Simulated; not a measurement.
**A trial form of TiC3**

Level of theory: DFT PBE, scalar-relativistic, plane waves, PAW. Cutoff 420 eV, Gaussian smearing, Γ-centred meshes. Cell and atoms relax first on a coarse mesh, the cell is then made exact in the group found at 0.06 to 0.08 Å, and last on a converged mesh; the steps can't lower the symmetry of their start. No spin polarisation.

This trial cell of TiC3 was written down by chemical analogy (R-3m, No. 166). Its size is a guess.

```yaml
crystal:
  lattice:
    - [1.59243, 0.91939, 5.12273]
    - [-1.59243, 0.91939, 5.12273]
    - [0.00000, -1.83878, 5.12273]
  atoms:
    - { symbol: Ti, position: [0.00000, 0.00000, 0.00000] }
    - { symbol: C, position: [0.50000, 0.50000, 0.50000] }
    - { symbol: C, position: [0.58800, 0.58800, 0.58800] }
    - { symbol: C, position: [0.41200, 0.41200, 0.41200] }
```

Formation energies are uncorrected and refer to the elements' standard structures at the same level.

**Question.** Describe the relaxed structure.

**Answer.** The symmetry stays R-3m (No. 166). The volume per atom shrinks by 3.1 %, from 11.3 to 10.9 Å³. The shortest distance goes from 1.35 Å (C–C) to 1.31 Å (C–C). Conventional cell: a = 3.184 Å, c = 14.900 Å. Ti is surrounded by 6 C at 2.18 Å; C on a site of symmetry -3m is surrounded by 2 C at 1.31 Å; C on a site of symmetry 3m has 1 C at 1.31 Å and 3 Ti at 2.18 Å.

```yaml
crystal:
  lattice:
    - [1.59211, 0.91921, 4.96661]
    - [-1.59211, 0.91921, 4.96661]
    - [0.00000, -1.83841, 4.96661]
  atoms:
    - { symbol: Ti, position: [0.00000, 0.00000, 0.00000] }
    - { symbol: C, position: [0.50000, 0.50000, 0.50000] }
    - { symbol: C, position: [0.58761, 0.58761, 0.58761] }
    - { symbol: C, position: [0.41239, 0.41239, 0.41239] }
```

**Question.** How does it come out in energy, and is it a metal?

**Answer.** The formation energy is +0.24 eV/atom. The gap on the 12×12×12 mesh of the 4-atom cell is 0 eV (a metal).

A positive value: parting into the elements would lower its energy.

The last run used Gaussian smearing of 0.10 eV. The reference form of C is held partly by dispersion forces, which this level lacks. Symmetry constrained the relaxation, so the result can be a saddle point. Another cell of the same search, in Pmma, lies 295 meV/atom lower, so this cell isn't the stable form at this level.

Wall times, where recorded: PBE single point (4 atoms), 1.8 s; PBE cell relaxation (3 runs, 4 to 16 atoms), 3.6 s to 3.9 min each. They ran on one thread of AMD EPYC 9R45 (Zen 5). Launch command: `dft run input.yaml --threads 1 --pin off --max-ram 2560MiB --backend cpu --events-out ev --progress --plain --runs-dir out`. Each time covers all that its run computed. The hosts were shared, so the times are rough. The program was a development build.
